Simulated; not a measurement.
Li₃TiO₃ (Pm-3m) at 3 levels of theory

One geometry, relaxed with PBE; plane waves with PAW potentials, scalar-relativistic. Collinear spin in the rows PBE+U; the others have none, so their zero moments are imposed. +U rows take U_eff Ti 4.00 eV on the d shells. Gaps are the least over mesh and band path; pressure is positive in compression.

```
CELL_PARAMETERS angstrom
4.05218 0.00000 0.00000
0.00000 4.05218 0.00000
0.00000 0.00000 4.05218
ATOMIC_POSITIONS crystal
Li 0.00000 0.50000 0.50000
Li 0.50000 0.00000 0.50000
Li 0.50000 0.50000 0.00000
Ti 0.00000 0.00000 0.00000
O 0.50000 0.00000 0.00000
O 0.00000 0.50000 0.00000
O 0.00000 0.00000 0.50000
```

```
level  cutoff (eV)  k mesh  gap (eV)  pressure (GPa)  largest moment (μB)
  PBE          420   8×8×8         0             0.0                 0.00
```

Question: What comes out on the same cell with PBEsol, PBE+U?

Answer:
```json
{"level": "PBEsol", "cutoff (eV)": "420", "k mesh": "8×8×8", "gap (eV)": "0", "pressure (GPa)": "-4.2", "largest moment (μB)": "0.00"}
{"level": "PBE+U", "cutoff (eV)": "420", "k mesh": "8×8×8", "gap (eV)": "0", "pressure (GPa)": "7.4", "largest moment (μB)": "0.64"}
```

The state reached may not be the lowest one.

The cell was found from a structure generator's guess, not taken from experiment.

Cost: 5 of the runs behind this (inputs of 7 atoms; 1 unconverged or failed) lasted 87 s to 17 min of wall time each (median 2.3 min), on one thread of Intel Xeon at 2.5 GHz (Skylake/Cascade Lake). For example: PBE cell relaxation, 87 s; PBE+U single point, 17 min. The times give a sense of scale, and aren't a controlled comparison. The hosts were shared, so the times are rough. The program was a development build.
